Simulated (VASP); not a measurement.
# Cu: free atom by spin multiplicity

Cu, atom in box, 1 atom in the cell. R2SCAN, fixed spin multiplicity; PAW potentials Cu (PBE set).

Vacuum (Å): 10.

## Input

INCAR.step1:
```
  PREC = Accurate
  ENCUT = 700
  EDIFF = 1E-5
  NELM = 70
  ALGO = All
  ISMEAR = 0
  SIGMA = 0.002
  LREAL = F
  LASPH = T
  LMAXMIX = 4
  LORBIT = 11
  LWAVE = F
  LCHARG = F
  METAGGA = R2SCAN
  LMIXTAU = T
  ISYM = 0
  ISPIN = 2
  NBANDS = 16
  NUPDOWN = 1
  MAGMOM = 1
```

INCAR.step2, as INCAR.step1 but for:
```
- NUPDOWN = 1
- MAGMOM = 1
+ NUPDOWN = 3
+ MAGMOM = 3
```

INCAR.step3 changes the same tags again: MAGMOM = 5; NUPDOWN = 5.

KPOINTS:
```
k-points
0
Gamma
  1 1 1
```

POSCAR:
```
Cu
1.0
   10.0000000000      0.0000000000      0.0000000000
    0.0000000000     10.3000000000      0.0000000000
    0.0000000000      0.0000000000     10.6000000000
Cu
1
Direct
    0.5000000000      0.5000000000      0.5000000000
```

Commands (each step's output is kept before the next begins):
```
cat potpaw_PBE.64/Cu/POTCAR > POTCAR
cp INCAR.step1 INCAR
mpirun -np 4 vasp_gam > vasp.out
rm WAVECAR CHG
cp INCAR.step2 INCAR
mpirun -np 4 vasp_gam > vasp.out
rm WAVECAR CHG
cp INCAR.step3 INCAR
mpirun -np 4 vasp_gam > vasp.out
```

## Result

- Unpaired electrons plus one, at the lowest energy: 2
- Energy of the lowest multiplicity (eV, against VASP's reference atom): -6.97

Energy by multiplicity:

| Unpaired electrons plus one | Energy (eV) | Whole occupations |
|---|---|---|
| 2 | 0.000 | yes |
| 4 | 4.991 | yes |
| 6 | 14.543 | yes |

Limits: A fixed number of unpaired electrons doesn't make a pure spin state.

VASP 6.6.1 took 958 s on 4 cores (Intel Xeon Platinum 8259CL @ 2.50GHz (Skylake/Cascade Lake)), a shared host.
